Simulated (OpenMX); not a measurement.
# AgAu (Fm-3m) in OpenMX: notebook

One crystal, AgAu, is run at these levels: PBE; tasks: single point.

Program: OpenMX 3.8.5. These are calculated values, not measurements. Logs are shortened: lines on timing, memory, paths and dates and some standing lists are left out, and cuts for length are marked.

## Step 1: The crystal as given

The structure is cubic, space group Fm-3m (No. 225). The conventional cell has a = 4.952 Å, b = 4.952 Å, c = 4.952 Å, α = 90.00°, β = 90.00°, γ = 90.00°. Around Ag (site symmetry m-3m) lie 6 Au at 2.48 Å. Au (site symmetry m-3m) is surrounded by 6 Ag at 2.48 Å.

The cell was built by a generator and needn't be a form met in nature.

## Step 2: Single point, PBE

Contents of AgAu.dat:

```
System.CurrrentDirectory             ./
System.Name                          AgAu
DATA.PATH                            ./DFT_DATA13
level.of.stdout                      1
level.of.fileout                     0
Species.Number                       2
<Definition.of.Atomic.Species
  Ag  Ag7.0-s3p2d2           Ag_PBE13
  Au  Au7.0-s3p2d2f1         Au_PBE13
Definition.of.Atomic.Species>

Atoms.Number                         2
Atoms.SpeciesAndCoordinates.Unit     FRAC
<Atoms.SpeciesAndCoordinates
    1  Ag    0.5000000000    0.5000000000    0.5000000000   8.500  8.500
    2  Au    0.0000000000    0.0000000000    0.0000000000   8.500  8.500
Atoms.SpeciesAndCoordinates>

Atoms.UnitVectors.Unit               Ang
<Atoms.UnitVectors
     0.0000000000    2.4759922094    2.4759922094
     2.4759922094    0.0000000000    2.4759922094
     2.4759922094    2.4759922094    0.0000000000
Atoms.UnitVectors>

scf.XcType                           GGA-PBE
scf.SpinPolarization                 off
scf.ElectronicTemperature            580.226
scf.energycutoff                     400.0
scf.maxIter                          100
scf.EigenvalueSolver                 band
scf.Kgrid                            7 7 7
scf.Mixing.Type                      rmm-diisk
scf.Init.Mixing.Weight               0.05
scf.Min.Mixing.Weight                0.001
scf.Max.Mixing.Weight                0.3
scf.Mixing.History                   25
scf.Mixing.StartPulay                8
scf.criterion                        1.0e-8
scf.stress.tensor                    on
MD.Type                              nomd
```

Potentials or basis: OpenMX 2013 PBE set, Ag7.0-s3p2d2, Au7.0-s3p2d2f1, grid cutoff 400 Ry.

Command:

```bash
$ openmx AgAu.dat -nt 1 > AgAu.std
```

AgAu.out:

```text
Required cutoff energy (Ryd) for 3D-grids = 400.0000
      Used cutoff energy (Ryd) for 3D-grids = 414.1912, 414.1912, 414.1912
  Num. of grids of a-, b-, and c-axes = 35, 35, 35

  Num.Grid1.    35
  Num.Grid2.    35
  Num.Grid3.    35

  Cell_Volume =    204.868092864370 (Bohr^3)
  GridVol     =      0.004778264557 (Bohr^3)
  Cell vectors (bohr) of the grid cell (gtv)
    gtv_a =  0.000000000000,  0.133684195018,  0.133684195018
    gtv_b =  0.133684195018,  0.000000000000,  0.133684195018
    gtv_c =  0.133684195018,  0.133684195018,  0.000000000000
    |gtv_a| =  0.189058001669
    |gtv_b| =  0.189058001669
    |gtv_c| =  0.189058001669

***********************************************************

***********************************************************
                  SCF history at MD= 1
***********************************************************

   SCF=   1  NormRD=  1.000000000000  Uele= -32.624021871837
   SCF=   2  NormRD=  0.945493403932  Uele= -32.737806456358
   SCF=   3  NormRD=  0.436453989954  Uele= -33.309259887017
   SCF=   4  NormRD=  0.272463393723  Uele= -33.501287737966
   SCF=   5  NormRD=  0.184769229840  Uele= -33.578365697399
   SCF=   6  NormRD=  0.128241697046  Uele= -33.611995834191
   SCF=   7  NormRD=  0.089356292034  Uele= -33.628428635704
   SCF=   8  NormRD=  0.062257175032  Uele= -33.637356910744
   SCF=   9  NormRD=  0.001534868222  Uele= -33.651407313304
   SCF=  10  NormRD=  0.000214958421  Uele= -33.653011051101
   SCF=  11  NormRD=  0.000166869929  Uele= -33.652972175749
   SCF=  12  NormRD=  0.000004879269  Uele= -33.652935850539
   SCF=  13  NormRD=  0.000000411095  Uele= -33.652938259855
   SCF=  14  NormRD=  0.000000060022  Uele= -33.652937832961
   SCF=  15  NormRD=  0.000000004130  Uele= -33.652937825540

***********************************************************
        Total energy (Hartree) at MD = 1
***********************************************************

  Uele.        -33.652937825540

  Ukin.         89.737402999379
  UH0.       -3082.263758535784
  UH1.           0.010134153214
  Una.         -67.128607486716
  Unl.         -23.596038979122
  Uxc0.        -15.909239918896
  Uxc1.        -15.909239918896
  Ucore.      2895.456487121447
  Uhub.          0.000000000000
  Ucs.           0.000000000000
  Uzs.           0.000000000000
  Uzo.           0.000000000000
  Uef.           0.000000000000
  UvdW           0.000000000000
  Utot.       -219.602860565375

  Note:
[... 19 lines left out ...]
  (see also PRB 72, 045121(2005) for the energy contributions)

  Chemical potential (Hartree)      -0.153353810991

***********************************************************
           Eigenvalues (Hartree) of SCF KS-eq.
***********************************************************

   Chemical Potential (Hatree) =  -0.15335381099147
   Number of States            =  34.00000000000001
   Eigenvalues
              Up-spin           Down-spin

   kloop=0
   k1=  -0.42857 k2=  -0.42857 k3=  -0.42857

    1   -2.23792207414351  -2.23792207414351
    2   -2.23760794752754  -2.23760794752754
    3   -2.23760786767788  -2.23760786767788
    4   -2.19986392438736  -2.19986392438736
    5   -2.19973676708213  -2.19973676708213
    6   -2.19973669131337  -2.19973669131337
[... 16 lines left out ...]
   23    0.41144316358589   0.41144316358589
   24    0.46697079195691   0.46697079195691
   [... 21 higher levels ...]

   kloop=1
   k1=  -0.42857 k2=  -0.42857 k3=  -0.28571

    1   -2.23865968061821  -2.23865968061821
    2   -2.23851590830886  -2.23851590830886
    3   -2.23828811825925  -2.23828811825925
    4   -2.19989262286040  -2.19989262286040
    5   -2.19913894851979  -2.19913894851979
    6   -2.19906721429298  -2.19906721429298
[... 16 lines left out ...]
   23    0.53955900644032   0.53955900644032
   24    0.55417374473829   0.55417374473829
   [... 21 higher levels ...]

   [... 169 further k-points ...]

   kloop=171
   k1=   0.00000 k2=  -0.00000 k3=   0.00000

    1   -2.23948147574784  -2.23948147574784
    2   -2.23944068796265  -2.23944068796265
    3   -2.23944060101650  -2.23944060101650
    4   -2.19865865068907  -2.19865865068907
    5   -2.19859522472610  -2.19859522472610
    6   -2.19859516066111  -2.19859516066111
[... 16 lines left out ...]
   23    0.51748150317194   0.51748150317194
   24    0.51749820114438   0.51749820114438
   [... 21 higher levels ...]

***********************************************************
                   Mulliken populations
***********************************************************

  Total spin moment (muB)   0.000000000

                    Up spin      Down spin     Sum           Diff
      1   Ag      8.270865088  8.270865088  16.541730175   0.000000000
      2   Au      8.729134912  8.729134912  17.458269825   0.000000000

 Sum of MulP: up   =    17.00000 down          =    17.00000
              total=    34.00000 ideal(neutral)=    34.00000

  Decomposed Mulliken populations

    1   Ag          Up spin      Down spin     Sum           Diff
            multiple
  s           0    0.197419549  0.197419549   0.394839097   0.000000000
   sum over m      0.197419549  0.197419549   0.394839097   0.000000000
  s           1    0.012453346  0.012453346   0.024906693   0.000000000
   sum over m      0.012453346  0.012453346   0.024906693   0.000000000
  s           2    0.001952308  0.001952308   0.003904617   0.000000000
   sum over m      0.001952308  0.001952308   0.003904617   0.000000000
   sum over m+mul  0.211825203  0.211825203   0.423650407   0.000000000
  px          0    0.998136167  0.998136167   1.996272334   0.000000000
  py          0    0.998136167  0.998136167   1.996272334   0.000000000
  pz          0    0.998136170  0.998136170   1.996272340   0.000000000
   sum over m      2.994408504  2.994408504   5.988817008   0.000000000
  px          1    0.084474952  0.084474952   0.168949905   0.000000000
  py          1    0.084474513  0.084474513   0.168949026   0.000000000
  pz          1    0.084474419  0.084474419   0.168948839   0.000000000
   sum over m      0.253423885  0.253423885   0.506847769   0.000000000
   sum over m+mul  3.247832388  3.247832388   6.495664777   0.000000000
  d3z^2-r^2   0    0.931961967  0.931961967   1.863923933   0.000000000
  dx^2-y^2    0    0.931961780  0.931961780   1.863923560   0.000000000
  dxy         0    0.977583659  0.977583659   1.955167319   0.000000000
  dxz         0    0.977583655  0.977583655   1.955167311   0.000000000
  dyz         0    0.977583663  0.977583663   1.955167326   0.000000000
   sum over m      4.796674724  4.796674724   9.593349449   0.000000000
  d3z^2-r^2   1   -0.005684264 -0.005684264  -0.011368527   0.000000000
  dx^2-y^2    1   -0.005684314 -0.005684314  -0.011368628   0.000000000
  dxy         1    0.008633792  0.008633792   0.017267584   0.000000000
  dxz         1    0.008633789  0.008633789   0.017267578   0.000000000
  dyz         1    0.008633768  0.008633768   0.017267537   0.000000000
   sum over m      0.014532772  0.014532772   0.029065543   0.000000000
   sum over m+mul  4.811207496  4.811207496   9.622414992   0.000000000

    2   Au          Up spin      Down spin     Sum           Diff
            multiple
  s           0    0.461285453  0.461285453   0.922570905   0.000000000
   sum over m      0.461285453  0.461285453   0.922570905   0.000000000
  s           1    0.014126323  0.014126323   0.028252645   0.000000000
   sum over m      0.014126323  0.014126323   0.028252645   0.000000000
  s           2   -0.000241137 -0.000241137  -0.000482274   0.000000000
   sum over m     -0.000241137 -0.000241137  -0.000482274   0.000000000
   sum over m+mul  0.475170638  0.475170638   0.950341276   0.000000000
  px          0    0.989636515  0.989636515   1.979273031   0.000000000
  py          0    0.989636525  0.989636525   1.979273051   0.000000000
  pz          0    0.989636526  0.989636526   1.979273052   0.000000000
   sum over m      2.968909567  2.968909567   5.937819133   0.000000000
  px          1    0.127274265  0.127274265   0.254548530   0.000000000
  py          1    0.127273478  0.127273478   0.254546955   0.000000000
  pz          1    0.127273349  0.127273349   0.254546699   0.000000000
   sum over m      0.381821092  0.381821092   0.763642185   0.000000000
   sum over m+mul  3.350730659  3.350730659   6.701461318   0.000000000
  d3z^2-r^2   0    0.934162848  0.934162848   1.868325697   0.000000000
  dx^2-y^2    0    0.934162788  0.934162788   1.868325577   0.000000000
  dxy         0    0.977074682  0.977074682   1.954149364   0.000000000
  dxz         0    0.977074665  0.977074665   1.954149329   0.000000000
  dyz         0    0.977074579  0.977074579   1.954149158   0.000000000
   sum over m      4.799549562  4.799549562   9.599099125   0.000000000
  d3z^2-r^2   1    0.004070654  0.004070654   0.008141308   0.000000000
  dx^2-y^2    1    0.004070692  0.004070692   0.008141384   0.000000000
  dxy         1    0.010454911  0.010454911   0.020909822   0.000000000
  dxz         1    0.010454893  0.010454893   0.020909785   0.000000000
  dyz         1    0.010454866  0.010454866   0.020909733   0.000000000
   sum over m      0.039506016  0.039506016   0.079012032   0.000000000
   sum over m+mul  4.839055579  4.839055579   9.678111157   0.000000000
  f5z^2-3r^2  0    0.007817113  0.007817113   0.015634227   0.000000000
  f5xz^2-xr^2 0    0.010937496  0.010937496   0.021874992   0.000000000
  f5yz^2-yr^2 0    0.010937497  0.010937497   0.021874994   0.000000000
  fzx^2-zy^2  0    0.012809733  0.012809733   0.025619466   0.000000000
  fxyz        0    0.002297471  0.002297471   0.004594943   0.000000000
  fx^3-3*xy^2 0    0.009689367  0.009689367   0.019378733   0.000000000
  f3yx^2-y^3  0    0.009689359  0.009689359   0.019378718   0.000000000
   sum over m      0.064178037  0.064178037   0.128356073   0.000000000
   sum over m+mul  0.064178037  0.064178037   0.128356073   0.000000000

***********************************************************
       xyz-coordinates (Ang) and forces (Hartree/Bohr)
***********************************************************

<coordinates.forces
  2
    1    Ag     2.47599   2.47599   2.47599  -0.000000000091  0.000000000000 -0.000000000000
    2    Au     0.00000   0.00000   0.00000   0.000000000090 -0.000000000000  0.000000000000
coordinates.forces>

***********************************************************
       Fractional coordinates of the final structure
***********************************************************

     1     Ag     0.50000000000000   0.50000000000000   0.50000000000000
     2     Au     0.00000000000000   0.00000000000000   0.00000000000000
```

Run time: 90 s. Hardware: 1 thread of Arm Neoverse V2, shared host; peak memory 0.79 GiB.

What came out:

| Property | Result |
| --- | --- |
| Free energy | -5975.7043 eV |
| Pressure | 72.2 GPa |
| Band gap on the k mesh | none (metal or under the smearing width) |
| Mulliken charges | Ag +0.46; Au -0.46 e |

Caveat: Mulliken charges move with the basis; the cell as given lies far from equilibrium; the basis of atomic orbitals isn't converged, which shifts pressures, moduli and gaps. The run has no spin-orbit coupling, so splittings on Au are missing.

(Part 1 of 3 ends here.)
